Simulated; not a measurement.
# Ag/AlN/Au: conductance against the thickness of the layer, part 4 of 6

Wanted: T(E), the conductance and its decay constant for Ag/AlN/Au. The lower electrode is Ag fcc(001), the upper one Au fcc(001); the barrier is AlN rock salt(001) (non-polar). In the first transport cell, after relaxation, the nearest pair of electrode and barrier is Ag–N at 3.05 Å, at a slant, at the lower face and Au–Al at 3.11 Å, at a slant, at the upper one. All share a net of side 2.906 Å, which strains the lower electrode by -1.0 %, the upper one by -1.2 % and the barrier by +1.0 %, against typed lattice constants near PBE's. The first steps treat the bulk electrodes alone.

PBE DFT, plane waves, PAW files (the session's first sound run).

So far, transmission at the Fermi level (a spin, zone mean): step 5 (transmission over a wide range of energy) 0.00245. Also channels of the lower lead: step 5 0.924.

## (6) Conductance on a fine mesh, atomic planes in the barrier 2, gap between the electrodes 7.51 Å

Level of this step: PBE DFT, plane waves, PAW files; ballistic transmission by layer matching between semi-infinite leads.

System of this step: Ag/AlN/Au. The cell holds 20 atoms: 8 Ag, 2 N, 2 Al and 8 Au. Its edges and angles: a = 2.906 Å, b = 2.906 Å, c = 50.979 Å, α = 90.0°, β = 90.0°, γ = 90.0°. Regions: left electrode, 8 atoms (8 Ag); barrier, 4 atoms (2 N and 2 Al); right electrode, 8 atoms (8 Au). Vacuum lies along c.

The conductance needs T(E) within ten thermal energies of the Fermi level, on steps under 1.5 kT, and a finer mesh (28×28), since the current can rest on few wavevectors.

Contents of input.yaml:

```yaml
crystal:
  lattice:
    - [2.906, 0.0, 0.0]
    - [0.0, 2.906, 0.0]
    - [0.0, 0.0, 50.9789425802]
  atoms:
    - { symbol: Ag, position: [0.5, 0.5, 0.1373115966] }
    - { symbol: Ag, position: [0.0, 0.0, 0.1784359147] }
    - { symbol: Ag, position: [0.5, 0.5, 0.2195602328] }
    - { symbol: Ag, position: [0.0, 0.0, 0.2606845509] }
    - { symbol: Ag, position: [0.5, 0.5, 0.301808869] }
    - { symbol: Ag, position: [0.0, 0.0, 0.3429331871] }
    - { symbol: Ag, position: [0.5, 0.5, 0.3840575052] }
    - { symbol: Ag, position: [0.0, 0.0, 0.424442047] }
    - { symbol: "N", position: [0.5, 0.0, 0.477050703] }
    - { symbol: Al, position: [0.0, 0.5, 0.4781510431] }
    - { symbol: "N", position: [0.0, 0.5, 0.5174994216] }
    - { symbol: Al, position: [0.5, 0.0, 0.5179340056] }
    - { symbol: Au, position: [0.5, 0.5, 0.5718402677] }
    - { symbol: Au, position: [0.0, 0.0, 0.6133535712] }
    - { symbol: Au, position: [0.5, 0.5, 0.6549093766] }
    - { symbol: Au, position: [0.0, 0.0, 0.696465182] }
    - { symbol: Au, position: [0.5, 0.5, 0.7380209873] }
    - { symbol: Au, position: [0.0, 0.0, 0.7795767927] }
    - { symbol: Au, position: [0.5, 0.5, 0.821132598] }
    - { symbol: Au, position: [0.0, 0.0, 0.8626884034] }
kpoints:
  mp_grid: { grid: [10, 10, 1] }
scf:
  occupations: { method: fermi_dirac, width: 0.1 }
  max_iter: 150
hamiltonian:
  xc: pbe
output:
  transmission:
    kmesh: [28, 28]
    e_range: [-0.26, 0.27]
    de: 0.0375
    leads: [[3, 4], [16, 17]]
```

Run with:

```
> dft run input.yaml --threads 4 --pin off --max-ram 10240MiB --backend cpu --events-out ev --progress --plain --runs-dir out
```

Numbers of over 12 decimals in the logs are rounded to 6 here.

Log:

```text
[...]
Crystal: 20 atoms, lattice volume = 430.509 Å³
Basis set: ecut = 420 eV, 8343 PW (Γ)
Bands: 192, of which v1, the nominal top of the filled ones, is band 160 counted from 1 (159 counted from 0)
Symmetry: 4 space group operations
[...]
k-points: 36 of 100
[...]
SCF iter   1: F=—  HF=-167763.986517 eV  |F-HF|=—  |Δ(HF+E_count)|=         —  Δρ=3.91e-3  dr2=3.05e0  ethr=1.77e-3  ⟨swp⟩=6.2  Hψ=26489  notcnv=0  defer=304
[...]
SCF iter   8: F=-167763.916705 eV  HF=-167763.916705 eV  |F-HF|=3.55e-8  |Δ(HF+E_count)|=   2.86e-8  Δρ=2.68e-6  dr2=6.03e-8  ethr=3.13e-11  ⟨swp⟩=12.8  Hψ=28706  notcnv=0
SCF 1 converged in 8 iterations: F = -167763.916705 eV  dr2 = 6.03e-8
[...]
transmission: 766 of 7650 steps passed
transmission: 1530 of 7650 steps passed
[...]
transmission: 7650 of 7650 steps passed
SCF converged after 8 iterations
Free energy (F): -167763.916705 eV
[...]
Internal energy: -167763.708188 eV  (E = F + TS)
E sigma→0 (E₀):  -167763.812446 eV
Entropy (-TS):   -0.208517 eV (-10.426 meV/atom)
Fermi energy:    11.607116 eV
[...]
--- Band table (eV; the first three rows and the last of 36) ---
  k-point 0: bands = [... 156 lower, 9.6447, 9.6538, 9.7600, 9.8367, 9.8753, 9.8768, 10.3538, 10.3637, ... 28 higher]
  k-point 1: bands = [... 156 lower, 9.5608, 9.6375, 9.6527, 9.7519, 9.8731, 10.1262, 10.3451, 10.3665, ... 28 higher]
  k-point 2: bands = [... 156 lower, 9.6661, 9.7220, 9.7729, 9.8022, 10.0640, 10.3894, 10.8752, 11.1061, ... 28 higher]
  k-point 35: bands = [... 156 lower, 13.6776, 13.7603, 14.2901, 14.3423, 14.6011, 14.6658, 15.3839, 15.4996, ... 28 higher]
--- Transmission ---
  basis      : 69 plane waves across, 34 finite elements along
  points     : 225, standing for a mesh of 28 x 28
  filling    : by the input's occupations and mesh, since the crystals that have channels conduct as metals do. If one of these is a semiconductor, that mesh has misplaced its level
[...]
filled         : 29.6 meV under the level at which it is neutral
    channels       : 8.992347e-1 a spin
    conductance    : 8.3178e14 S/m² at 300 K; may be off by some 0.0 % by where its bands' edges are placed, 3.1 % from the k-mesh, 0.2 % from the distance to neutral
    slowest decay  : 0.0520 /Å at (0.0714, 0.5000)
[...]
filled         : 7.2 meV over the level at which it is neutral
    channels       : 9.247449e-1 a spin
[...]
slowest decay  : 0.0856 /Å at (0.4643, 0.3929)
  junction   : crystal 0 to crystal 1, 13.64 to 35.14 Å
    transmission   : 5.751049e-2 a spin
    conductance    : 5.2805e13 S/m² at 300 K (5.1545e13 on every other point, 5.2809e13 on every other energy)
    error estimate : 0.0 % from the energy spacing and 0.0 % from band edges of the leads and from resonances (wavevectors taken as independent; lower de), 4.6 % from the k-mesh, 1.5 % from the steps of its leads' Hamiltonians or their offsets (lay more layers), 0.7 % from the distance to neutral
    resistance     : 1.7747e-2 Ω µm² beyond half of each lead's own
```

The job ended after 4.3 min (4 threads of Arm Neoverse V1, shared host; peak memory 3 GiB; 16 min of CPU time).

This step gave:

| Quantity | Value |
| --- | --- |
| free energy | -167763.9167 eV |
| Fermi energy | 11.61 eV |
| transmission at the Fermi level (a spin, zone mean) | 0.05751 |
| channels of the lower lead | 0.8992 |
| channels of the upper lead | 0.9247 |
| potential step in the lower lead | 15 meV |
| ballistic conductance of the lower lead | 8.32e14 S/m² |
| potential step in the upper lead | 2.3 meV |
| ballistic conductance of the upper lead | 8.48e14 S/m² |
| junction conductance | 5.28e13 S/m² |
| error estimates by source, in the log's order | 0, 0, 4.6, 1.5, 0.7 % |
| resistance-area product beyond the leads | 0.01775 Ω um² |

One spin. Transmission, zone mean against energy, zero at the Fermi level:

```
energy (eV)  transmission, zone mean
     -0.260                   0.0575
     -0.223                   0.0569
     -0.185                   0.0566
     -0.147                   0.0565
     -0.110                   0.0565
     -0.072                   0.0568
     -0.035                   0.0571
      0.003                   0.0575
      0.040                   0.0580
      0.077                   0.0586
      0.115                   0.0595
      0.152                   0.0603
      0.190                   0.0612
      0.228                   0.0625
      0.265                   0.0644
```

One spin. The open channels, zone mean by energy, zero at the Fermi level:

```
energy (eV)  lower lead  upper lead
     -0.260       0.889       0.894
     -0.223       0.899       0.904
     -0.185       0.899       0.909
     -0.147       0.899       0.889
     -0.110       0.899       0.894
     -0.072       0.909       0.915
     -0.035       0.909       0.925
      0.003       0.899       0.925
      0.040       0.909       0.925
      0.077       0.920       0.935
      0.115       0.930       0.935
      0.152       0.930       0.955
      0.190       0.930       0.955
      0.228       0.945       0.955
      0.265       0.945       0.966
```

Transmission over k1 and k2. At 0.0025 eV from the Fermi level; zeros and values more than six decades under the largest are shown at that floor.

log10 of the mean of each cell; the least values stand at a floor. Values, 12 rows by 16 columns:
```
-6.4 -2.8 -1.9 -2.5 -2.1 -1.5 -1.2 -0.9 -0.9 -1.0 -1.3 -1.7 -2.7 -2.1 -2.1 -6.4
-6.4 -2.0 -1.9 -2.7 -2.9 -2.1 -1.8 -1.7 -1.6 -1.7 -1.9 -2.4 -3.3 -2.3 -1.8 -2.4
-3.3 -2.3 -2.1 -2.4 -3.2 -2.2 -1.7 -1.4 -1.3 -1.5 -1.8 -2.5 -2.9 -2.2 -2.2 -2.6
-2.1 -1.3 -1.3 -1.7 -2.4 -1.4 -1.0 -0.8 -0.8 -0.9 -1.1 -1.7 -2.3 -1.4 -1.2 -1.5
-1.6 -0.9 -0.9 -1.3 -2.1 -1.2 -0.8 -0.6 -0.6 -0.7 -0.9 -1.4 -2.0 -1.1 -0.9 -1.1
-1.4 -0.7 -0.7 -1.2 -2.0 -1.1 -0.7 -0.5 -0.4 -0.6 -0.8 -1.3 -1.9 -0.9 -0.7 -0.8
-1.4 -0.8 -0.8 -1.2 -2.0 -1.1 -0.8 -0.5 -0.5 -0.6 -0.9 -1.4 -1.9 -1.0 -0.7 -0.9
-1.8 -1.1 -1.0 -1.5 -2.2 -1.2 -0.9 -0.7 -0.6 -0.8 -1.0 -1.5 -2.1 -1.2 -1.0 -1.2
-2.4 -1.6 -1.5 -1.9 -2.6 -1.6 -1.2 -1.0 -0.9 -1.1 -1.3 -1.9 -2.5 -1.7 -1.5 -1.8
-6.4 -2.4 -2.5 -2.9 -3.4 -2.7 -2.2 -1.9 -1.9 -2.0 -2.4 -3.0 -3.3 -2.7 -2.4 -2.7
-6.4 -2.1 -1.7 -2.4 -2.5 -1.8 -1.4 -1.2 -1.2 -1.3 -1.6 -2.0 -3.1 -2.0 -1.7 -2.7
-6.4 -6.4 -2.6 -3.1 -2.2 -1.6 -1.2 -1.1 -1.0 -1.1 -1.3 -1.9 -2.8 -2.7 -2.9 -6.4
```
Columns: k1 (b1) from -0.5 to 0.464; rows upwards: k2 (b2) from -0.5 to 0.464.

G = 5.3e13 S/m² (1/G = 0.0189 Ω µm²). The largest error estimate is 4.6 %, from the mesh across the current. In the worse lead the potential repeats within 15 meV, which the program lets pass. By hand, Landauer's formula with T at one energy: G = (e²/h) ΣT / A = 3.874e-5 S × 0.115 / 8.445 Å² = 5.3e13 S/m², with T summed over both spins. The printed value averages T over the Fermi window and is 1.0 times this.

## (7) Conductance on a fine mesh, atomic planes in the barrier 3, gap between the electrodes 9.54 Å

System of this step: Ag/AlN/Au. The cell holds 22 atoms: 8 Ag, 3 N, 3 Al and 8 Au. Cell: a = 2.906 Å, b = 2.906 Å, c = 53.003 Å, α = 90.0°, β = 90.0°, γ = 90.0°. Regions: left electrode, 8 atoms (8 Ag); barrier, 6 atoms (3 N and 3 Al); right electrode, 8 atoms (8 Au). Vacuum lies along c.

Barrier layers are added or taken out in the middle, and the relaxed faces stay.

Contents of input.yaml:

```yaml
crystal:
  lattice:
    - [2.906, 0.0, 0.0]
    - [0.0, 2.906, 0.0]
    - [0.0, 0.0, 53.0032282286]
  atoms:
    - { symbol: Ag, position: [0.5, 0.5, 0.1320674275] }
    - { symbol: Ag, position: [0.0, 0.0, 0.1716211362] }
    - { symbol: Ag, position: [0.5, 0.5, 0.2111748449] }
    - { symbol: Ag, position: [0.0, 0.0, 0.2507285537] }
    - { symbol: Ag, position: [0.5, 0.5, 0.2902822624] }
    - { symbol: Ag, position: [0.0, 0.0, 0.3298359711] }
    - { symbol: Ag, position: [0.5, 0.5, 0.3693896799] }
    - { symbol: Ag, position: [0.0, 0.0, 0.4082318656] }
    - { symbol: "N", position: [0.5, 0.0, 0.4588313053] }
    - { symbol: Al, position: [0.0, 0.5, 0.4598896215] }
    - { symbol: "N", position: [0.0, 0.5, 0.497492184] }
    - { symbol: Al, position: [0.5, 0.0, 0.4979821019] }
    - { symbol: "N", position: [0.5, 0.0, 0.5359269595] }
    - { symbol: Al, position: [0.0, 0.5, 0.536344946] }
    - { symbol: Au, position: [0.0, 0.0, 0.588192434] }
    - { symbol: Au, position: [0.5, 0.5, 0.6281202721] }
    - { symbol: Au, position: [0.0, 0.0, 0.6680889889] }
    - { symbol: Au, position: [0.5, 0.5, 0.7080577056] }
    - { symbol: Au, position: [0.0, 0.0, 0.7480264223] }
    - { symbol: Au, position: [0.5, 0.5, 0.7879951391] }
    - { symbol: Au, position: [0.0, 0.0, 0.8279638558] }
    - { symbol: Au, position: [0.5, 0.5, 0.8679325725] }
kpoints:
  mp_grid: { grid: [10, 10, 1] }
scf:
  occupations: { method: fermi_dirac, width: 0.1 }
  max_iter: 150
hamiltonian:
  xc: pbe
output:
  transmission:
    kmesh: [28, 28]
    e_range: [-0.26, 0.27]
    de: 0.0375
    leads: [[3, 4], [18, 19]]
```

Log:

```text
[...]
Crystal: 22 atoms, lattice volume = 447.604 Å³
Basis set: ecut = 420 eV, 8653 PW (Γ)
Bands: 197, of which v1, the nominal top of the filled ones, is band 164 counted from 1 (163 counted from 0)
Symmetry: 4 space group operations
[...]
k-points: 36 of 100
[...]
SCF iter   1: F=—  HF=-168687.890587 eV  |F-HF|=—  |Δ(HF+E_count)|=         —  Δρ=3.94e-3  dr2=3.15e0  ethr=1.77e-3  ⟨swp⟩=6.4  Hψ=27653  notcnv=0  defer=318
[...]
SCF iter   9: F=-168687.806700 eV  HF=-168687.806700 eV  |F-HF|=6.14e-9  |Δ(HF+E_count)|=   3.53e-8  Δρ=1.33e-6  dr2=1.15e-8  ethr=3.05e-11  ⟨swp⟩=12.7  Hψ=28196  notcnv=0
SCF 1 converged in 9 iterations: F = -168687.806700 eV  dr2 = 1.15e-8
[...]
transmission: 858 of 8550 steps passed
transmission: 1710 of 8550 steps passed
[...]
transmission: 8550 of 8550 steps passed
SCF converged after 9 iterations
Free energy (F): -168687.806700 eV
[...]
Internal energy: -168687.598125 eV  (E = F + TS)
E sigma→0 (E₀):  -168687.702412 eV
Entropy (-TS):   -0.208575 eV (-9.481 meV/atom)
Fermi energy:    11.612808 eV
[...]
--- Band table (eV; the first three rows and the last of 36) ---
  k-point 0: bands = [... 160 lower, 9.6754, 9.6891, 9.7644, 9.8821, 9.8847, 9.9004, 10.4735, 10.4801, ... 29 higher]
  k-point 1: bands = [... 160 lower, 9.6533, 9.6547, 9.7576, 9.7696, 9.8787, 10.2105, 10.3818, 10.4720, ... 29 higher]
  k-point 2: bands = [... 160 lower, 9.7229, 9.7758, 9.8078, 9.8957, 10.1218, 10.4529, 10.9585, 11.0581, ... 29 higher]
  k-point 35: bands = [... 160 lower, 13.6253, 13.7663, 14.2901, 14.3491, 14.5152, 14.6882, 15.3709, 15.5159, ... 29 higher]
--- Transmission ---
  basis      : 69 plane waves across, 38 finite elements along
  points     : 225, standing for a mesh of 28 x 28
[...]
filled         : 28.6 meV under the level at which it is neutral
    channels       : 8.992347e-1 a spin
[...]
slowest decay  : 0.0542 /Å at (0.0714, 0.5000)
[...]
filled         : 8.1 meV over the level at which it is neutral
    channels       : 9.247449e-1 a spin
[...]
slowest decay  : 0.0853 /Å at (0.4643, 0.3929)
  junction   : crystal 0 to crystal 1, 13.64 to 37.17 Å
    transmission   : 1.449600e-2 a spin
[...]
resistance     : 7.3908e-2 Ω µm² beyond half of each lead's own
```

It took 4.6 min on 4 threads; peak memory 3.2 GiB; 17 min of CPU time.

Numbers from this step:

| Quantity | Value |
| --- | --- |
| free energy | -168687.8067 eV |
| transmission at the Fermi level (a spin, zone mean) | 0.01450 |
| potential step in the lower lead | 15.1 meV |
| potential step in the upper lead | 2.4 meV |
| junction conductance | 1.33e13 S/m² |
| error estimates by source, in the log's order | 0.1, 0, 8.8, 1.6, 1.5 % |
| resistance-area product beyond the leads | 0.07391 Ω um² |

One spin. Transmission, zone mean against energy, zero at the Fermi level:

```
energy (eV)  transmission, zone mean
     -0.260                   0.0185
     -0.223                   0.0166
     -0.185                   0.0162
     -0.147                   0.0157
     -0.110                   0.0152
     -0.072                   0.0151
     -0.035                   0.0148
      0.003                   0.0145
      0.040                   0.0142
      0.077                   0.0139
      0.115                   0.0137
      0.152                   0.0135
      0.190                   0.0133
      0.228                   0.0135
      0.265                   0.0137
```

One spin. Table of open channels, zone mean by energy, zero at the Fermi level:

```
energy (eV)  lower lead  upper lead
     -0.260       0.889       0.894
     -0.223       0.899       0.904
     -0.185       0.899       0.909
     -0.147       0.899       0.889
     -0.110       0.899       0.894
     -0.072       0.909       0.915
     -0.035       0.909       0.925
      0.003       0.899       0.925
      0.040       0.909       0.935
      0.077       0.920       0.935
      0.115       0.930       0.935
      0.152       0.930       0.955
      0.190       0.930       0.955
      0.228       0.945       0.955
      0.265       0.945       0.966
```

Transmission over k1 and k2. At 0.0025 eV from the Fermi level.

Ten even steps from '0' (0.000) to '9' (0.132), each cell a mean:
```
0000000000000000000000000000
0000000000000111000000000000
0000000000011222110000000000
0000000000011222110000000000
0000000000001111100000000000
0000000000000000000000000000
0000001000000000000000100000
0001122100001232100001221100
0112333210013555310012333211
0123444210024787420012444321
0123455300035898530003554321
0123454200025787520002454321
0112333210013565310012333211
0011222110001333100011222110
0000011100000010000001110000
0000000000000000000000000000
0000000000000000000000000000
0000000000011222110000000000
0000000000011222110000000000
0000000000001111100000000000
0000000000000000000000000000
0000000000180000081000000000
```
Columns: k1 (b1) from -0.5 to 0.464; rows upwards: k2 (b2) from -0.5 to 0.464.

G = 1.3e13 S/m² (1/G = 0.0751 Ω µm²), 0.25 times the step before of this kind. The largest error estimate is 8.8 %, from the mesh across the current. In the worse lead the potential repeats within 15 meV, which the program lets pass.

## (8) Conductance on a fine mesh, 24 atoms

System of this step: Ag/AlN/Au. The cell holds 24 atoms: 8 Ag, 4 N, 4 Al and 8 Au. Cell: a = 2.906 Å, b = 2.906 Å, c = 55.028 Å, α = 90.0°, β = 90.0°, γ = 90.0°. Regions: left electrode, 8 atoms (8 Ag); barrier, 8 atoms (4 N and 4 Al); right electrode, 8 atoms (8 Au). Vacuum lies along c.

Barrier layers are added or taken out in the middle, and the relaxed faces stay.

Contents of input.yaml:

```yaml
crystal:
  lattice:
    - [2.906, 0.0, 0.0]
    - [0.0, 2.906, 0.0]
    - [0.0, 0.0, 55.0275138771]
  atoms:
    - { symbol: Ag, position: [0.5, 0.5, 0.1272090906] }
    - { symbol: Ag, position: [0.0, 0.0, 0.1653077453] }
    - { symbol: Ag, position: [0.5, 0.5, 0.2034064001] }
    - { symbol: Ag, position: [0.0, 0.0, 0.2415050548] }
    - { symbol: Ag, position: [0.5, 0.5, 0.2796037095] }
    - { symbol: Ag, position: [0.0, 0.0, 0.3177023642] }
    - { symbol: Ag, position: [0.5, 0.5, 0.3558010189] }
    - { symbol: Ag, position: [0.0, 0.0, 0.3932143253] }
    - { symbol: "N", position: [0.5, 0.0, 0.441952374] }
    - { symbol: Al, position: [0.0, 0.5, 0.4429717582] }
    - { symbol: "N", position: [0.0, 0.5, 0.4792524544] }
    - { symbol: Al, position: [0.5, 0.0, 0.4796015271] }
    - { symbol: "N", position: [0.5, 0.0, 0.515977834] }
    - { symbol: Al, position: [0.0, 0.5, 0.5164497294] }
    - { symbol: "N", position: [0.0, 0.5, 0.5529987174] }
    - { symbol: Al, position: [0.5, 0.0, 0.5534013275] }
    - { symbol: Au, position: [0.5, 0.5, 0.6033415128] }
    - { symbol: Au, position: [0.0, 0.0, 0.6418005339] }
    - { symbol: Au, position: [0.5, 0.5, 0.6802989298] }
    - { symbol: Au, position: [0.0, 0.0, 0.7187973257] }
    - { symbol: Au, position: [0.5, 0.5, 0.7572957216] }
    - { symbol: Au, position: [0.0, 0.0, 0.7957941176] }
    - { symbol: Au, position: [0.5, 0.5, 0.8342925135] }
    - { symbol: Au, position: [0.0, 0.0, 0.8727909094] }
kpoints:
  mp_grid: { grid: [10, 10, 1] }
scf:
  occupations: { method: fermi_dirac, width: 0.1 }
  max_iter: 150
hamiltonian:
  xc: pbe
output:
  transmission:
    kmesh: [28, 28]
    e_range: [-0.26, 0.27]
    de: 0.0375
    leads: [[3, 4], [20, 21]]
```

Log:

```text
[...]
Crystal: 24 atoms, lattice volume = 464.698 Å³
Basis set: ecut = 420 eV, 8963 PW (Γ)
Bands: 202, of which v1, the nominal top of the filled ones, is band 168 counted from 1 (167 counted from 0)
Symmetry: 4 space group operations
[...]
k-points: 36 of 100
[...]
channels       : 8.992347e-1 a spin
[...]
slowest decay  : 0.0540 /Å at (0.0714, 0.5000)
[...]
filled         : 8.4 meV over the level at which it is neutral
    channels       : 9.247449e-1 a spin
[...]
slowest decay  : 0.0852 /Å at (0.4643, 0.3929)
  junction   : crystal 0 to crystal 1, 13.64 to 39.19 Å
    transmission   : 2.575806e-3 a spin
[...]
resistance     : 4.1979e-1 Ω µm² beyond half of each lead's own
[key lines of the parts left out:]
SCF converged after 9 iterations
Free energy (F): -169611.712816 eV
Fermi energy:    11.615190 eV
```

Run time: 4.8 min. Hardware: 4 threads; peak memory 3.6 GiB.

One spin. Table of transmission, zone mean by energy, zero at the Fermi level:

```
energy (eV)  transmission, zone mean
     -0.260                  0.00342
     -0.223                  0.00323
     -0.185                  0.00309
     -0.147                  0.00296
     -0.110                  0.00284
     -0.072                  0.00274
     -0.035                  0.00265
      0.003                  0.00258
      0.040                  0.00251
      0.077                  0.00245
      0.115                  0.00241
      0.152                  0.00237
      0.190                  0.00235
      0.228                  0.00239
      0.265                  0.00242
```

G = 2.4e12 S/m² (1/G = 0.421 Ω µm²), 0.18 times the step before of this kind. The largest error estimate is 9.1 %, from the mesh across the current. In the worse lead the potential repeats within 15 meV, which the program lets pass.

(Continued in part 5 of 6.)

[Logs are printed without paths, hosts, clocks, repeated set-up lines and the standing remarks that a program may print on its own settings, such as how far it seeks lower states.]

[Hosts, paths, dates, database ids (printed as entryN), source tags and the programs' standing remarks are cut or masked in the printed files.]
